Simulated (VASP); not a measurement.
# NiO: G0W0, by functional

NiO, Fm-3m (no. 225), 4 atoms in the cell.

| Functional | Quasiparticle gap on the mesh (eV) | Gap of the starting point on the mesh (eV) | Quasiparticle gap at the zone centre (eV) | Starting gap at the zone centre (eV) | Correction of the gap between the band edges on the mesh (eV) | Time (s) |
|---|---|---|---|---|---|---|
| PBE | 2.26 | 1.36 | 2.94 | 2.37 | 0.91 | 163 |
| HSE06 | 5.04 | 4.79 | 5.53 | 5.39 | 0.24 | 1480 |

Limits: the gaps are those between levels on the mesh, so a band edge that lies off it isn't seen; an odd mesh misses the points of the zone boundary, where band edges often lie.

## Input of the first row

INCAR.step1:
```
PREC = Accurate
ENCUT = 500
ISMEAR = 0
SIGMA = 0.05
LASPH = T
LREAL = F
ISPIN = 2
MAGMOM = 1 -1 0 0
LORBIT = 11
LMAXMIX = 4
GGA = PE
ALGO = All
EDIFF = 1E-8
NELM = 150
LWAVE = T
LCHARG = F
ISEARCH = 1
KPAR = 4
```

INCAR.step2, as INCAR.step1 but for:
```
- ALGO = All
- NELM = 150
- ISEARCH = 1
+ ALGO = Exact
+ NELM = 1
+ ISTART = 1
+ NBANDS = 112
+ LOPTICS = T
```

INCAR.step3:
```
PREC = Accurate
ENCUT = 500
ISMEAR = 0
SIGMA = 0.05
LASPH = T
LREAL = F
ISPIN = 2
MAGMOM = 1 -1 0 0
LORBIT = 11
LMAXMIX = 4
GGA = PE
ALGO = EVGW0
NBANDS = 112
NBANDSGW = 23
ENCUTGW = 130
NOMEGA = 96
PRECFOCK = Fast
ISTART = 1
LWAVE = F
LCHARG = F
NELMGW = 1
OMEGAMAX = 20
KPAR = 4
```

KPOINTS:
```
k-points
0
Gamma
  3 3 3
```

POSCAR:
```
NiO
1.0
    4.1718032828      2.0859016414      2.0859016414
    2.0859016414      4.1718032828      2.0859016414
    2.0859016414      2.0859016414      4.1718032828
Ni O
2 2
Direct
    0.0000000000      0.0000000000      0.0000000000
    0.5000000000      0.5000000000      0.5000000000
    0.2500000000      0.2500000000      0.2500000000
    0.7500000000      0.7500000000      0.7500000000
```

Commands (each step's output is kept before the next begins):
```
cat potpaw_PBE.64/Ni_GW/POTCAR potpaw_PBE.64/O_GW/POTCAR > POTCAR
cp INCAR.step1 INCAR
mpirun -np 4 vasp_std > vasp.out
cp INCAR.step2 INCAR
mpirun -np 4 vasp_std > vasp.out
cp INCAR.step3 INCAR
mpirun -np 4 vasp_std > vasp.out
```

VASP 6.6.1 took 163 s on 4 cores (AMD EPYC 7R13 (Zen 3)), a shared host.
